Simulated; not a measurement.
All numbers below come from an electronic-structure code, DFT PBE, scalar-relativistic, plane waves, PAW. All cells share a 420 eV cutoff and Γ-centred k meshes spaced at most about 0.3 Å⁻¹ (about 0.25 or finer for metals, 2π included). No spin polarisation.

Formation energies are uncorrected and refer to the elements' standard structures at the same level (O₂ as a molecule).

Temperature and zero-point effects are left out. The comparison covers the computed candidates alone. These runs have no spin–orbit coupling, which can matter for Bi and Te. An odd number of electrons in the primitive cell allows no gap without spin; a larger cell or a magnetic state could open one. The reference form of Te is held partly by dispersion forces, which this level lacks.

A search for BiTe3O2 gave 7 distinct relaxed structures. Coordination counts O atoms around Bi and Te (those within 1.25 times the shortest such distance or 1.15 times the sum of covalent radii, 1.27 where that leaves under three; a plus sign parts nearer from farther groups; the shortest distance is added where it exceeds 1.18 times the sum of covalent radii; a slash parts the counts of unlike sites). Cells relaxed within their symmetry can be saddle points.

Question: What is the best candidate for BiTe3O2?

Answer: The one with space group P6/mmm (No. 191), reached from: CsAu3S2 type (P-3m1), changed on relaxing. It has a = 7.474 Å, c = 3.131 Å, 25.2 Å³/atom, no gap on the mesh. Around Bi lie 2 Bi at 3.13 Å; around Te lie 2 O at 2.16 Å; O is surrounded by 3 Te at 2.16 Å. Its energy over the elements is −0.17 eV/atom. Whether it is stable depends on the other phases of the system, which aren't compared here. An observed structure of this formula, if there is one, may be missing.

```cif
data_structure
_symmetry_space_group_name_H-M 'P6/mmm'
_symmetry_Int_Tables_number 191
_cell_length_a 7.4737
_cell_length_b 7.4737
_cell_length_c 3.1308
_cell_angle_alpha 90.000
_cell_angle_beta 90.000
_cell_angle_gamma 120.000
_cell_volume 151.45
loop_
_atom_site_label
_atom_site_type_symbol
_atom_site_symmetry_multiplicity
_atom_site_Wyckoff_symbol
_atom_site_fract_x
_atom_site_fract_y
_atom_site_fract_z
_atom_site_occupancy
Bi1 Bi 1 b 0.00000 0.00000 0.50000 1
Te1 Te 3 f 0.00000 0.50000 0.00000 1
O1 O 2 c 0.33333 0.66667 0.00000 1
```

Question: How much higher is the P6/mmm structure with 22.2 Å³/atom and coordination Bi 6+12 from 4.1 Å, Te 4 from 2.6 Å (reached from: YbB2Rh3 type (P6/mmm))?

Answer: 0.40 eV/atom. It has no gap on its mesh. It holds Te–Te chains (shortest 2.99 Å).

Question: How much higher is the Cmmm structure with 23.6 Å³/atom and coordination Bi 8 from 4.0 Å, Te 4/4 from 3.6 Å (reached from: LaAl2Ag3 type (Cmmm))?

Answer: 153 meV/atom. It has no gap on its mesh.
